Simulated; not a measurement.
Charge transition levels of As started on a F site in rocksalt NaF

Supercell of 64 atoms (a = 9.260 Å, b = 9.260 Å, c = 9.260 Å, α = 90.00°, β = 90.00°, γ = 90.00°), the single k point (¼, ¼, ¼) without its symmetry partners, the program with PAW and plane waves, without spin–orbit coupling. Each charge state was relaxed with PBEsol; other functionals are single points on PBEsol atoms; where several starts ran, each row takes the lowest. The valence top and gap of the host come from its small cell on a dense mesh, with the band extrema sought between the mesh points, lined up by the mean potential. Energies hold the monopole and alignment terms (assumed dielectric constant 5.1) and put the Fermi level at the host's valence top.

PBEsol (host gap 6.20 eV):

```csv
charge,energy less that of q = 0 (eV),moment (μB),nearest atoms to the placed atom or the middle of the vacant sites (Å)
0,0.000,2.0,"Na 2.57, Na 2.57, Na 2.58, Na 2.58, Na 2.58, Na 2.58"
−1,4.996,1.0,"Na 2.54, Na 2.54, Na 2.54, Na 2.54, Na 2.54, Na 2.54"
−2,11.494,0 (no spin),"Na 2.51, Na 2.51, Na 2.51, Na 2.52, Na 2.52, Na 2.52"
```

Where do the PBEsol transition levels lie? A level (q/q′) is [E(q′) − E(q)]/(q − q′).

Among the charges computed, from the valence top: (0/−1) at 5.00 eV; (−1/−2) at 6.50 eV, above the gap.

HSE06 (host gap 8.50 eV):

```
charge  energy less that of q = 0 (eV)  moment (μB)  nearest atoms to the placed atom or the middle of the vacant sites (Å)
     0                           0.000          2.0                    Na 2.57, Na 2.57, Na 2.58, Na 2.58, Na 2.58, Na 2.58
    −1                           6.676          1.0                    Na 2.54, Na 2.54, Na 2.54, Na 2.54, Na 2.54, Na 2.54
    −2                          15.024  0 (no spin)                    Na 2.51, Na 2.51, Na 2.51, Na 2.52, Na 2.52, Na 2.52
```

Where do the HSE06 transition levels lie? A level (q/q′) is [E(q′) − E(q)]/(q − q′).

Among the charges computed, from the valence top: (0/−1) at 6.68 eV; (−1/−2) at 8.35 eV.

By HSE06 the formation energies against the elements at the valence top are 9.66 eV (q = 0), 16.33 eV (q = −1), 24.68 eV (q = −2). Which of these states is stable with the Fermi level 2.12 eV above the valence top?

E(q) + q·E_F gives 9.66 eV (q = 0), 14.21 eV (q = −1), 20.44 eV (q = −2), so q = 0 (charges beyond the list could lie lower).

A level within a few tenths of an eV of an edge may be shallow, or near the edge only because that functional's gap is too small. A cell of this size at one k point can't place a shallow carrier.

Semilocal functionals tend to spread a hole or an electron that a hybrid traps, and a hybrid on PBEsol atoms lacks the distortion that traps it.

A level outside the gap means that one of its two charge states isn't stable for a Fermi level in the gap, in this cell.

The (0/−1) level lies high in the gap with both functionals, so As on the F site is a deep electron trap rather than a source of free holes. Arsenic is far less electronegative than fluorine, which puts its 4p states well above the F 2p valence band. The moments of 2.0 and 1.0 μB fit an As 4p shell filling from p⁴ to p⁵. A second electron would complete the shell as As³⁻, but it must overcome the repulsion of a charge already in place. Whether the gap can hold it remains open, as the (−1/−2) level lies above the gap in PBEsol and close to the conduction edge in HSE06.

The Na neighbours move inward with each added electron, which suggests that their attraction to the more negative centre outweighs the swelling of the anion. The large formation energy of the neutral state reflects the loss of strong Na–F ionic bonding, but it is tied to elemental references, and fluorine-poor conditions would lower it.

Wall times: PBEsol single point (6 runs), 0.2 to 20 s each on 7 to 8 threads, plus one NVIDIA GB300 GPU for 2 of the runs; PBEsol relaxation (3 runs, 64 atoms), 7.1 to 20 s each on one NVIDIA GB200 or H100 GPU, with 2 to 8 threads; HSE06 single point (9 runs), 4.3 s to 4 min each on 2 to 8 threads, plus one NVIDIA GB200 or GB300 or H100 GPU for 5 of the runs. They ran on 2 to 8 threads of AMD EPYC 7R13 or Arm Neoverse V2 (where recorded), plus one NVIDIA GB200 or GB300 or H100 GPU for 10 of the runs. The times give a sense of scale, and aren't a controlled comparison. Some machines were shared with other jobs. The program was a development build.
